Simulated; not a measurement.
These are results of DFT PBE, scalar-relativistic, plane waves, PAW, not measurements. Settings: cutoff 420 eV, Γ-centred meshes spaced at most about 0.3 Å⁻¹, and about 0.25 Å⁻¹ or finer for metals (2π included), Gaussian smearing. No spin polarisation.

Each guess is relaxed in cell and atoms at zero pressure, on a coarse mesh first where it starts far from rest and then on a converged one. The steps can't lower the symmetry of the start, but it can rise. Energies are static (0 K, no zero-point motion).

Two unrelaxed guesses for ZnGe2N3:

A.

```xyz
6
Lattice="5.2649 0.0000 0.0000 -2.6324 4.5595 0.0000 0.0000 0.0000 4.0191" Properties=species:S:1:pos:R:3 pbc="T T T"
Zn    0.0000    0.0000    0.0000
Ge    0.0000    3.0397    2.0095
Ge    2.6324    1.5198    2.0095
N     2.6324    0.0000    2.0095
N    -1.3162    2.2797    2.0095
N     1.3162    2.2797    2.0095
```

B.

```xyz
6
Lattice="4.0835 0.0000 0.0000 -2.0418 3.5364 0.0000 0.0000 0.0000 6.5260" Properties=species:S:1:pos:R:3 pbc="T T T"
Zn    0.0000    0.0000    0.0000
Ge    0.0000    2.3576    1.6529
Ge    2.0418    1.1788    4.8731
N     0.0000    2.3576    4.2223
N     2.0418    1.1788    2.3037
N     0.0000    0.0000    3.2630
```

Question: Do they relax into the same structure? If not, which is lower?

Answer: No. B ends lower, by 0.71 eV/atom. A: P6/mmm at 16.1 Å³/atom → P6/mmm at 19.1 Å³/atom; B: P-3m1 at 15.7 Å³/atom → P-3m1 at 10.3 Å³/atom. Counting N atoms around Ge and Zn (those within 1.25 times the shortest such distance or 1.15 times the sum of covalent radii, 1.27 where that leaves under three; the shortest distance is added where it exceeds 1.18 times the sum of covalent radii), the end of A has Zn 12 from 3.5 Å, Ge 3 and the end of B has Zn 6, Ge 6. End of A. Conventional cell: a = 5.999 Å, c = 3.686 Å. Zn has 12 N at 3.52 Å, 2 Zn at 3.69 Å and 12 Ge at 3.92 Å (long against covalent radii, as for large ions); Ge is surrounded by 3 N at 1.73 Å, 3 Ge at 3.46 Å, 2 Ge at 3.69 Å and 6 Zn at 3.92 Å; N has 2 Ge at 1.73 Å, 4 N at 3.00 Å and 4 Zn at 3.52 Å. End of B. Conventional cell: a = 3.060 Å, c = 7.642 Å. Around Zn lie 6 N at 2.27 Å; around Ge lie 3 N at 2.07 Å and 3 N at 2.20 Å; N on a site of symmetry 3m has 3 Ge at 2.07 Å and 3 Zn at 2.27 Å; 1 more site not described.

Ends held by symmetry can be saddle points. Even the lowest of the cells shown lies +0.39 eV/atom against the elements. Weakly bound directions are ill-defined at this level, which has no dispersion term (P6/mmm), and this can change margins and order among such cells. In P-3m1, P6/mmm an odd number of electrons in the primitive cell allows no gap without spin; a larger cell or a magnetic state could open one. Some structure types and database cells were kept out of the candidates from the start, so a known form may be missing.
